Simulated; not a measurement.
K₃VS₄: S-33 NMR of the central transition

Cell: an entry of the Crystallography Open Database (COD), ions relaxed with PBE at fixed cell.

Space group Pnma (No. 62); a = 9.1430, b = 10.5900, c = 9.1070 Å.

```
site  Wyckoff  site symmetry       x       y       z
  K1       8d              1  0.0519  0.9545  0.2078
  K9       4c            .m.  0.1398  0.2500  0.4132
   V       4c            .m.  0.2170  0.2500  0.9856
 S17       4c            .m.  0.9991  0.2500  0.0790
 S21       4c            .m.  0.1989  0.2500  0.7497
 S25       8d              1  0.3314  0.0820  0.0526
```

One atom of each set is listed.

Level of theory: DFT, r2SCAN, plane waves and PAW, scalar-relativistic, 500 eV cutoff, Γ-centred 3×3×3 k-points, Fermi–Dirac smearing 0.02 eV.

S-33 has I = 3/2 and Q = -69.40 mb (Pyykkö 2018); at 16.4 T its Larmor frequency is ν₀ = 53.7 MHz. Only the quadrupole interaction is simulated: positions count from each site's isotropic chemical shift, and shift anisotropy, dipolar and J coupling are left out.

Question: What does the S-33 spectrum (static powder) show for each site?

Answer: 

```tsv
site	first shell	C_Q (MHz)	η	P_Q (MHz)	δ_QIS (ppm)	breadth (kHz)
S17	1 V at 2.17 Å; also 2 K at 3.29–3.30 Å	-2.39	0.18	2.41	-50.3	16.1
S21	1 V at 2.16 Å; also 5 K at 3.11–3.18 Å	-3.63	0.36	3.71	-120	42.4
S25	1 V at 2.15 Å; also 4 K at 3.22–3.35 Å	-2.20	0.11	2.21	-42.2	12.9
```

δ_QIS = −(ν_Q²/30ν₀²)[I(I+1) − 3/4](1 + η²/3) × 10⁶ ppm with ν_Q = 3|C_Q|/[2I(2I−1)]; it falls as 1/B₀² in ppm, and the breadth as 1/B₀ in kHz.

At S17, S21 and S25 V_zz points along its bond to V (within 10°) in each case.

Run time: the run behind this (32 atoms in its input) took 82 s of wall time on 4 threads of Intel Xeon Platinum 8259CL (Skylake/Cascade Lake), with a peak memory of 5.5 GiB. The command was `dft run input.yaml --threads 4 --pin off --max-ram 8192MiB --backend cpu --events-out ev --progress --plain --runs-dir out`. The host was shared with other jobs. The program was a development build.
